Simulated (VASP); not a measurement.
# PbS: atomisation energy, by ENCUT and potentials

PbS, molecule in box, 2 atoms in the cell.

| ENCUT (eV) | Potentials | Atomisation energy (eV) | Shortest bond (Å) | Time (s) |
|---|---|---|---|---|
| 390 | S_GW, Pb_d_GW | 5.03 | 2.315 | 502 |
| 390 | S, Pb | 4.99 | 2.330 | 158 |
| 600 | S_h, Pb_d | 5.03 | 2.313 | 314 |

Limits: Spin-orbit coupling, left out here, lowers the free atoms of heavy p elements, by some tenths of an eV to about one.

## Input of the first row

INCAR.step1:
```
  PREC = Accurate
  ENCUT = 390
  EDIFF = 1E-6
  ISMEAR = 0
  SIGMA = 0.002
  LREAL = F
  LASPH = T
  ALGO = All
  NELM = 300
  LWAVE = F
  LCHARG = F
  GGA = PE
  ISYM = 0
  ISPIN = 2
  MAGMOM = 2
  ISEARCH = 1
  LMAXMIX = 4
  NBANDS = 9
```

INCAR.step2, as INCAR.step1 but for:
```
- NBANDS = 9
+ NBANDS = 14
```

INCAR.step3:
```
  PREC = Accurate
  ENCUT = 390
  EDIFF = 1E-6
  ISMEAR = 0
  SIGMA = 0.01
  LREAL = F
  LASPH = T
  ALGO = Normal
  NELM = 120
  LWAVE = F
  LCHARG = F
  GGA = PE
  ISYM = 0
  IBRION = 2
  NSW = 40
  EDIFFG = -0.01
```

KPOINTS:
```
Automatic mesh
0
Gamma
  1 1 1
  0 0 0
```

POSCAR.step1:
```
S
1.0
   12.0000000000      0.0000000000      0.0000000000
    0.0000000000     12.4000000000      0.0000000000
    0.0000000000      0.0000000000     12.8000000000
S
1
Direct
    0.5000000000      0.5000000000      0.5000000000
```

POSCAR.step2:
```
Pb
1.0
   12.0000000000      0.0000000000      0.0000000000
    0.0000000000     12.4000000000      0.0000000000
    0.0000000000      0.0000000000     12.8000000000
Pb
1
Direct
    0.5000000000      0.5000000000      0.5000000000
```

POSCAR.step3:
```
PbS
1.0
   12.3100000000      0.0000000000      0.0000000000
    0.0000000000     12.3100000000      0.0000000000
    0.0000000000      0.0000000000     12.3100000000
S Pb
1 1
Direct
    0.5000000015      0.5000000010      0.4061495028
    0.4999999985      0.4999999990      0.5938504972
```

Commands (each step's output is kept before the next begins):
```
cat potpaw_PBE.64/S_GW/POTCAR > POTCAR
cp INCAR.step1 INCAR
cp POSCAR.step1 POSCAR
mpirun -np 4 vasp_gam > vasp.out
cat potpaw_PBE.64/Pb_d_GW/POTCAR > POTCAR
rm WAVECAR CHG
cp INCAR.step2 INCAR
cp POSCAR.step2 POSCAR
mpirun -np 4 vasp_gam > vasp.out
cat potpaw_PBE.64/S_GW/POTCAR potpaw_PBE.64/Pb_d_GW/POTCAR > POTCAR
rm WAVECAR CHG
cp INCAR.step3 INCAR
cp POSCAR.step3 POSCAR
mpirun -np 4 vasp_gam > vasp.out
```

Changes of the last row against the first:
```
(step 1)
- ENCUT = 390
+ ENCUT = 600
(step 2)
- ENCUT = 390
- NBANDS = 14
+ ENCUT = 600
+ NBANDS = 13
(step 3)
- ENCUT = 390
+ ENCUT = 600
- cat potpaw_PBE.64/S_GW/POTCAR > POTCAR
- cat potpaw_PBE.64/Pb_d_GW/POTCAR > POTCAR
- cat potpaw_PBE.64/S_GW/POTCAR potpaw_PBE.64/Pb_d_GW/POTCAR > POTCAR
+ cat potpaw_PBE.64/S_h/POTCAR > POTCAR
+ cat potpaw_PBE.64/Pb_d/POTCAR > POTCAR
+ cat potpaw_PBE.64/S_h/POTCAR potpaw_PBE.64/Pb_d/POTCAR > POTCAR
```

VASP 6.6.1 took 502 s on 4 cores (Intel Xeon Platinum 8259CL @ 2.50GHz (Skylake/Cascade Lake)), a shared host.
